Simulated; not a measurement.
The calculation used DFT PBE, scalar-relativistic, plane waves, PAW. All cells share a 420 eV cutoff and Γ-centred k meshes spaced at most about 0.3 Å⁻¹ (about 0.25 or finer for metals, 2π included). No spin polarisation.

Each guess is relaxed in cell and atoms at zero pressure, on a coarse mesh first where it starts far from rest and then on a converged one. The steps can't lower the symmetry of the start, but it can rise. Energies are static (0 K, no zero-point motion).

Two unrelaxed guesses for Be3GeF2:

Guess 1.

```
Be Ge F
1.0
     3.56163    0.00000    0.00000
     0.00000    3.56163    0.00000
     0.00000    0.00000    5.01079
Be Ge F
3 1 2
Direct
  0.00000 0.50000 0.50000
  0.50000 0.00000 0.50000
  0.50000 0.50000 0.00000
  0.00000 0.00000 0.00000
  0.50000 0.50000 0.73946
  0.50000 0.50000 0.26054
```

Guess 2.

```
Be Ge F
1.0
     3.12077    1.80178    2.54810
    -3.12077    1.80178    2.54810
     0.00000   -3.60355    2.54810
Be Ge F
3 1 2
Cartesian
  -1.5604 0.9009 1.2740
  1.5604 0.9009 1.2740
  0.0000 -1.8018 1.2740
  0.0000 0.0000 3.8221
  0.0000 0.0000 5.7332
  0.0000 0.0000 1.9111
```

Question: Which guess leads to the lower structure, and by how much?

Answer: Guess 2 ends lower, by 204 meV/atom. Guess 1: P4/mmm at 10.6 Å³/atom → P4/mmm at 17.3 Å³/atom; Guess 2: R-3m at 14.3 Å³/atom → R-3m at 11.5 Å³/atom. The shortest distance is 1.93 Å (Be–F) in the end of guess 1 and 1.93 Å (Be–F) in the end of guess 2. End of guess 1. Conventional cell: a = 3.125 Å, c = 10.638 Å. Be on a site of symmetry mmm has 4 F at 1.93 Å and 4 Be at 2.21 Å; Ge has 4 Be at 2.21 Å; F has 4 Be at 1.93 Å and 1 F at 2.27 Å; 1 more site not described. End of guess 2. Conventional cell: a = 4.584 Å, c = 11.331 Å. Be is surrounded by 2 F at 1.93 Å, 4 Be at 2.29 Å and 2 Ge at 2.29 Å; Ge is surrounded by 6 Be at 2.29 Å, 2 F at 2.37 Å and 6 F at 3.00 Å; F has 3 Be at 1.93 Å, 1 Ge at 2.37 Å, 3 F at 2.82 Å and 3 Ge at 3.00 Å.

Ends held by symmetry can be saddle points. Neither end is the lowest form computed: that has space group P-3m1 (No. 164) and lies 10 meV/atom below the better end. No dispersion correction is applied, so the spacing and binding between layers, chains or molecules are poorly described (P4/mmm), and this can change margins and order among such cells. Some types were kept out of the candidates beforehand, so the set may lack a known form.
